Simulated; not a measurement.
# CuO: the effect of Hubbard term

CuO:

```
Cu O
1.0
     3.17953    0.00000    0.00000
    -1.58977    2.75356    0.00000
     0.00000    0.00000    4.43149
Cu O
2 2
Direct
  0.00000 0.00000 0.00000
  0.00000 0.00000 0.50000
  0.33333 0.66667 0.25000
  0.66667 0.33333 0.75000
```

Measurements of this composition are mostly on another form, of space group No. 15.

Alike in all runs:

```yaml
Program: an electronic-structure code
Task: projected density of states
Functional: LDA
Potentials_or_basis: built-in PAW
Cutoff: "420 eV (not typed: the program's choice for these potentials)"
k_mesh: 10 × 10 × 6
Occupations: fermi-dirac, width 0.05 eV
Spin: no spin polarisation
Hubbard_projectors: ortho-atomic (the default)
Double_counting: fll (the default)
```

```csv
Hubbard term,pressure (GPa)
none,-9.9
Cu d U = 1 eV,-9.5
Cu d U = 2 eV,-9.1
Cu d U = 3 eV,-8.5
Cu d U = 4 eV,-7.9
Cu d U = 5 eV,?
Cu d U = 6 eV,-6.5
Cu d U = 8 eV,-4.7
```

Problem. What does the run with Hubbard term Cu d U = 5 eV give?

Solution. Pressure -7.2 GPa.

Worked out: A parabola through the other rows of the pressure, of slope 0.725 GPa per eV there, gives -7.2 GPa, against the run's -7.2.

Caveats: the run has no spin polarisation; the PAW data sets come from PBE, with cores solved anew for the run's functional, which leaves a small shift of forces and pressure; U without spin polarisation on a metal has little footing (some runs); semilocal functionals often make such compounds metallic where correlation or magnetic order opens a gap, which also shifts bond lengths (some runs).

Run times: 8 timed runs behind this (inputs of 4 atoms) took 5.8 to 7.2 s of wall time each (median 6.9 s), on 2 threads of Arm Neoverse V2. Launch command: `dft run input.yaml --threads 2 --pin off --max-ram 5632MiB --backend cpu --events-out ev --progress --plain --runs-dir out`. The hosts were shared, so the times are rough. The program was a development build.
